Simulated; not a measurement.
# TlBr (CsCl type): Wannier functions and tight-binding models

Aim: build maximally localised Wannier functions for TlBr (CsCl type) from several sets of trial orbitals, and check spreads and centres, and how well the models interpolate the bands. Plan: PBE, anion s p, 4×4×4; PBE, anion s p, 6×6×6; PBE, anion p, 4×4×4; PBE, cation s and anion p, disentangled, 4×4×4; r2SCAN, anion s p, 4×4×4; r2SCAN, anion p, 4×4×4; r2SCAN, cation s and anion p, disentangled, 4×4×4; HSE06, anion s p, 4×4×4; HSE06, anion p, 4×4×4 (level, trial orbitals, Wannier mesh).

Method: plane waves, PAW.

1 further run of the same task is left out (it didn't finish).

**1. The structure to begin with**

It takes space group Pm-3m (No. 221, cubic). The conventional cell has a = 3.995 Å, b = 3.995 Å, c = 3.995 Å, α = 90.00°, β = 90.00°, γ = 90.00°. Around Tl (site symmetry m-3m) lie 8 Br at 3.46 Å. Around Br (site symmetry m-3m) lie 8 Tl at 3.46 Å.

Structure file:

```cif
data_structure
_symmetry_space_group_name_H-M 'P 1'
_symmetry_Int_Tables_number 1
_cell_length_a 3.9949
_cell_length_b 3.9949
_cell_length_c 3.9949
_cell_angle_alpha 90.000
_cell_angle_beta 90.000
_cell_angle_gamma 90.000
_cell_volume 63.76
loop_
_atom_site_label
_atom_site_type_symbol
_atom_site_fract_x
_atom_site_fract_y
_atom_site_fract_z
_atom_site_occupancy
Tl1 Tl 0.00000 0.00000 0.00000 1
Br1 Br 0.50000 0.50000 0.50000 1
```

The cell was relaxed beforehand with r2SCAN; those runs aren't shown. No run includes spin-orbit coupling, which matters for Tl.

**2. PBE, anion s p, 4×4×4**

Contents of input.yaml:

```yaml
crystal:
  lattice:
    - [3.9949064284, 0.0, 0.0]
    - [0.0, 3.9949064284, 0.0]
    - [0.0, 0.0, 3.9949064284]
  atoms:
    - { symbol: Tl, position: [0.0, 0.0, 0.0] }
    - { symbol: Br, position: [0.5, 0.5, 0.5] }
kpoints:
  mp_grid: { grid: [6, 6, 6] }
  band_path:
    path:
      - [[0.0, 0.0, 0.0], [1.696861712433e-50, 0.5, 3.213975894737e-35], [0.5, 0.5, -4.017469868421e-35], [0.0, 0.0, 0.0], [0.5, 0.5, 0.5], [1.696861712433e-50, 0.5, 3.213975894737e-35]]
      - [[0.5, 0.5, 0.5], [0.5, 0.5, -4.017469868421e-35]]
    npoints: 10
hamiltonian:
  xc: pbe
scf:
  occupations: { method: fixed }
  n_extra_bands: 6
output:
  forces: false
  stress: false
  eigenvalues: true
  wannier:
    kmesh: [4, 4, 4]
    projections: [{ species: Br, l: s, shell: 4 }, { species: Br, l: p, shell: 4 }]
    minimise: true
    write_hr: true
    conv_tol: 1.0e-08
    max_iter: 3000
```

The run is started by

```console
$ dft run input.yaml --threads 4 --pin off --max-ram 3686MiB --backend cpu --events-out ev --progress --plain --runs-dir out
```

What it wrote:

```text
Warning: RAYON_NUM_THREADS=4 ignored (pool sized by the plan → 4); use --threads N
scf.n_extra_bands = 6 over 10 filled bands (N_el = 20.0): the run solves 16 bands
Engine: dft, aarch64-unknown-linux-gnu
Pseudopotentials: kind: paw
Pseudopotential: Tl, paw, valence charge 13, recommended cutoff 420 eV (normal), Tl.paw
Pseudopotential: Br, paw, valence charge 7, recommended cutoff 420 eV (normal), Br.paw
Functional definition: PBE
  parameter kappa = 0.804
  parameter beta = 0.06672455060314922
  exchange = pbe_x(kappa = kappa, mu = beta*pi^2/3)
  correlation = pbe_c(beta = beta)
Crystal: 2 atoms, lattice volume = 63.756 Å³
Basis set: ecut = 420 eV, 1237 PW (Γ)
Bands: 16, of which v1, the nominal top of the filled ones, is band 10 counted from 1 (9 counted from 0)
Symmetry: 48 space group operations
Space group: Pm-3m (ITA 221), of the structure as read, at distance tolerance 4.0e-5 Å
k-points: 20 of 216
Non-local potential: Tl, projectors of the file, l = 0: 2, l = 1: 2, l = 2: 2, l = 3: 1
Non-local potential: Br, projectors of the file, l = 0: 2, l = 1: 2, l = 2: 2
PAW form: soft (Blöchl's): semilocal exchange-correlation on the pseudo side does not see the compensation charge
PAW one-centre angular grid: Tl, 590 points (default); XC on 64 Gauss nodes
PAW one-centre angular grid: Br, 110 points (default); XC on 64 Gauss nodes
Initial density: superposition of atomic densities (neutral atoms: chi_scale 0, normalization atom), corrected by the library's trained network
Initial wavefunctions: pseudopotential atomic-orbital guess
Functional: x = pbe(κ = 0.804, μ = 0.2195149727645171), c = pbe(β = 0.06672455060314922)
SCF iter   1: F=—  HF=-14228.999063 eV  |F-HF|=—  |Δ(HF+E_count)|=         —  Δρ=5.66e-4  dr2=3.38e-4  ethr=1.77e-3  ⟨swp⟩=4.7  Hψ=1392  notcnv=0  defer=73
preconditioner: auto → Resta (q_TF=auto, 2.249 Å⁻¹)  ε∞=3.0  [insulator: Δε(μ)=1.880 eV  Ē_g=14.751 eV  n_scr=18 (ndim 8)  ℏωp=20.8 eV  f_vac=0.000  ε∞_Penn≈3.0]
SCF iter   2: F=—  HF=-14228.998446 eV  |F-HF|=—  |Δ(HF+E_count)|=   6.17e-4  Δρ=6.60e-4  dr2=5.97e-4  ethr=1.69e-6  ⟨swp⟩=3.0  Hψ=860  notcnv=0  defer=77
SCF iter   3: F=—  HF=-14228.998354 eV  |F-HF|=—  |Δ(HF+E_count)|=   9.23e-5  Δρ=4.52e-4  dr2=2.86e-4  ethr=1.69e-6  ⟨swp⟩=1.0  Hψ=286  notcnv=0  defer=75
SCF iter   4: F=—  HF=-14228.998299 eV  |F-HF|=—  |Δ(HF+E_count)|=   5.46e-5  Δρ=3.56e-4  dr2=1.69e-4  ethr=1.43e-6  ⟨swp⟩=1.0  Hψ=286  notcnv=0  defer=50
SCF iter   5: F=—  HF=-14228.998288 eV  |F-HF|=—  |Δ(HF+E_count)|=   1.17e-5  Δρ=7.56e-5  dr2=3.06e-6  ethr=8.43e-7  ⟨swp⟩=2.0  Hψ=432  notcnv=0  defer=56
SCF iter   6: F=—  HF=-14228.998297 eV  |F-HF|=—  |Δ(HF+E_count)|=   9.30e-6  Δρ=9.34e-5  dr2=1.22e-5  ethr=1.53e-8  ⟨swp⟩=2.0  Hψ=486  notcnv=0  defer=39
SCF iter   7: F=—  HF=-14228.998296 eV  |F-HF|=—  |Δ(HF+E_count)|=   1.52e-6  Δρ=6.94e-5  dr2=6.75e-6  ethr=1.53e-8  ⟨swp⟩=1.6  Hψ=320  notcnv=0  defer=39
SCF iter   8: F=—  HF=-14228.998295 eV  |F-HF|=—  |Δ(HF+E_count)|=   7.12e-7  Δρ=5.60e-5  dr2=4.38e-6  ethr=1.53e-8  ⟨swp⟩=1.0  Hψ=286  notcnv=0  defer=39
SCF iter   9: F=—  HF=-14228.998294 eV  |F-HF|=—  |Δ(HF+E_count)|=   8.84e-7  Δρ=3.27e-5  dr2=1.49e-6  ethr=1.53e-8  ⟨swp⟩=1.0  Hψ=286  notcnv=0  defer=39
SCF iter  10: F=-14228.998293 eV  HF=-14228.998293 eV  |F-HF|=1.46e-10  |Δ(HF+E_count)|=   4.41e-7  Δρ=9.44e-7  dr2=6.80e-10  ethr=5.00e-10  ⟨swp⟩=7.8  Hψ=1618  notcnv=0
SCF 1 converged in 10 iterations: F = -14228.998293 eV  dr2 = 6.80e-10
NSCF: frozen V_eff on 62 k-points
NSCF: frozen V_eff on 13 k-points
the Wannier pass solved 13 of the 64 points of its mesh, and has the states at the others by symmetry: states obtained by the crystal's operations at points that were solved too leave a residual of 2.27e-13 eV (read by the count's bands and the next), within 4.17e-6 eV
SCF converged after 10 iterations
Free energy (F): -14228.998293 eV
Harris-Foulkes:  -14228.998293 eV  (|F-HF|=1.46e-10)
Internal energy: -14228.998293 eV  (E = F + TS)
E sigma→0 (E₀):  -14228.998293 eV
Fermi energy:    5.004171 eV
--- Per-component energies (eV) ---
  E_band       = -43.911148
  E_kinetic    = 464.574694
  E_local      = -1229.422527  (includes V_loc(G=0)·N_el)
  E_nonlocal   = 388.104621
  E_hartree    = 429.603898
  E_xc         = -495.531522
  E_vxc        = -245.671251  (∫ρ·V_xc dr)
  E_paw        = -12408.537144  (= ΣΔE_a)
  E_vpaw       = -280.704165  (= ΣTr[D̂ρ^β])
  E_aug_tail   = 0.000032  (compensation charges beyond the density's cutoff)
  E_ewald      = -1377.790345
  E_smearing   = -0.000000  (= −TS)
  E_closure    = 0.000000  (closes the sum)
  Σ components = -14228.998293   (vs F -14228.998293, Δ=0.00e0)
--- Band table (eV; the first three rows and the last of 20) ---
  k-point 0: bands = ["-8.6692", "-5.0873", "-5.0873", "-4.9167", "-4.9167", "-4.9167", "0.3863", "3.7454", "3.7454", "3.7454", "12.0431", "12.0431", "12.1919", "12.1919", "12.1919", "16.0702"]
  k-point 1: bands = ["-8.6149", "-5.0849", "-5.0554", "-4.9314", "-4.9314", "-4.9155", "0.1681", "3.8575", "3.8575", "3.8958", "10.1971", "11.8310", "11.8310", "12.2154", "13.5208", "17.4385"]
  k-point 2: bands = ["-8.5011", "-5.0800", "-4.9935", "-4.9602", "-4.9602", "-4.9129", "-0.2572", "4.1004", "4.1004", "4.4313", "8.0552", "11.1210", "11.1210", "12.6804", "15.8345", "16.2236"]
  k-point 19: bands = ["-8.1506", "-5.0454", "-5.0454", "-5.0454", "-4.8641", "-4.8641", "2.2547", "3.1347", "3.1347", "3.1347", "7.1895", "7.1895", "7.1895", "17.7469", "17.7469", "17.7469"]
Wannier search: line search 1 of at most 3000: gauge-dependent spread (as the search counts it) 1.7060325 Å², largest recent change 1.2e-2 Å² and fall left 2.2e-6 Å² against conv_tol 1.0e-8 Å², 0 stops escaped
WARN: <dir> 48 periodic images of 48 elements of H(R) lie 4.88e-4 to 1.95e-3 Å beyond their element's nearest image, near the 9.77e-4 Å window within which an element is shared among its images; whether they share it moves the interpolated H(k) by 3.5e-2 eV (Frobenius norm, root mean square over the Brillouin zone); at the model's own mesh points H(k) does not change
```

Run time: 2 s. Hardware: 4 threads of Arm Neoverse N1, shared host; peak memory 0.29 GiB.

wannier.win names the bands that the functions span: 1, combinations of 7-10 (counted from 1; 10 are filled). Combinations are drawn from entangled bands, so such a model needn't follow any one band.

The head of wannier.spreads.toml:

```toml
omega_i_ang2 = 6.012412223264633
omega_d_ang2 = 0.0003632143070847944
omega_od_ang2 = 0.9299486065104574
omega_total_ang2 = 6.942724044082175
least_projectability = 0.8871669802320895
b_vectors_match_mmn = true
n_iter = 54
converged = true
rejected_fitted_steps = 0
```

The functions (centres in Å, on-site energies from the top of the filled bands):

```
n      x      y      z  spread (Å²)  on-site (eV)  nearest atoms  distance (Å)
1  1.716  1.716  1.716        1.713        -4.790            Br2          0.49
2  1.910  1.910  2.463        1.743        -4.533            Br2          0.48
3  2.463  1.910  1.910        1.743        -4.532            Br2          0.48
4  1.910  2.463  1.910        1.743        -4.533            Br2          0.48
```

The largest hoppings ⟨m, 0|H|n, R⟩, one of each Hermitian pair (signs follow the phases of the functions):

```
m  n      R  distance (Å)  t (eV)
1  2  0 0 0          0.80  -2.994
1  4  0 0 0          0.80  -2.994
1  3  0 0 0          0.80  -2.994
2  4  0 0 0          0.78  -2.869
2  3  0 0 0          0.78  -2.868
3  4  0 0 0          0.78  -2.868
3  3  1 0 0          3.99   0.274
4  4  0 1 0          3.99   0.274
2  2  0 0 1          3.99   0.274
2  1  0 0 1          3.26  -0.247
4  1  0 1 0          3.26  -0.247
3  1  1 0 0          3.26  -0.246
1  2  0 0 1          4.75  -0.117
1  4  0 1 0          4.75  -0.117
```

Interpolated bands at the corners of the path, eV from the top of the filled bands:

```
point      e1     e2     e3     e4
    Γ  -13.67  -1.26  -1.26  -1.26
    X  -13.45  -3.23  -0.77  -0.77
    M  -13.34  -2.86  -2.86  -0.69
    Γ  -13.67  -1.26  -1.26  -1.26
    R  -13.15  -1.87  -1.87  -1.87
    X  -13.45  -3.23  -0.77  -0.77
    R  -13.15  -1.87  -1.87  -1.87
    M  -13.34  -2.86  -2.86  -0.69
```

Along the path each interpolated band stays within 0.02, 2.32, 0.68, 0.61 eV of the nearest computed level, from the lowest band up.

Misses of an eV or more mean that the model does not follow those bands.

**3. PBE, anion s p, 6×6×6**

input.yaml, as its differences from that of step 2:

```diff
@@ -25,3 +25,3 @@
   wannier:
-    kmesh: [4, 4, 4]
+    kmesh: [6, 6, 6]
     projections: [{ species: Br, l: s, shell: 4 }, { species: Br, l: p, shell: 4 }]
```

The run is started by

```console
$ dft run input.yaml --threads 4 --pin off --max-ram 3686MiB --backend cpu --events-out ev --progress --plain --runs-dir out
```

What it wrote (excerpt; [...] marks lines left out):

```text
Warning: RAYON_NUM_THREADS=4 ignored (pool sized by the plan → 4); use --threads N
scf.n_extra_bands = 6 over 10 filled bands (N_el = 20.0): the run solves 16 bands
[...]
[... 4 set-up lines as earlier in the session ...]
[...]
Crystal: 2 atoms, lattice volume = 63.756 Å³
[...]
Free energy (F): -14228.998293 eV
[...]
E sigma→0 (E₀):  -14228.998293 eV
Fermi energy:    5.004171 eV
[...]
--- Band table (eV; the first three rows and the last of 20) ---
  k-point 0: bands = ["-8.6692", "-5.0873", "-5.0873", "-4.9167", "-4.9167", "-4.9167", "0.3863", "3.7454", "3.7454", "3.7454", "12.0431", "12.0431", "12.1919", "12.1919", "12.1919", "16.0702"]
[...]
Wannier search: line search 1 of at most 3000: gauge-dependent spread (as the search counts it) 1.7486012 Å², largest recent change 2.4e-2 Å² and fall left 1.5e-5 Å² against conv_tol 1.0e-8 Å², 0 stops escaped
```

It took 2.5 s on 4 threads of Arm Neoverse N1, shared host; peak memory 0.31 GiB.

wannier.win names the bands that the functions span: 1, combinations of 7-10 (counted from 1; 10 are filled). Combinations are drawn from entangled bands, so such a model needn't follow any one band.

The head of wannier.spreads.toml:

```toml
omega_i_ang2 = 7.195602357195895
omega_d_ang2 = 0.00039683398094183755
omega_od_ang2 = 0.9439163301714449
omega_total_ang2 = 8.139915521348282
least_projectability = 0.8488665667081704
b_vectors_match_mmn = true
n_iter = 41
converged = true
rejected_fitted_steps = 0
```

The functions (centres in Å, on-site energies from the top of the filled bands):

```
n      x      y      z  spread (Å²)  on-site (eV)  nearest atoms  distance (Å)
1  1.722  1.722  1.722        2.015        -4.718            Br2          0.48
2  1.910  1.910  2.452        2.042        -4.538            Br2          0.47
3  2.452  1.910  1.910        2.042        -4.538            Br2          0.47
4  1.910  2.452  1.910        2.042        -4.538            Br2          0.47
```

Along the path each interpolated band stays within 0.01, 2.29, 0.67, 0.60 eV of the nearest computed level, from the lowest band up.

Misses of an eV or more mean that the model does not follow those bands.

[end of part 1 of 3]
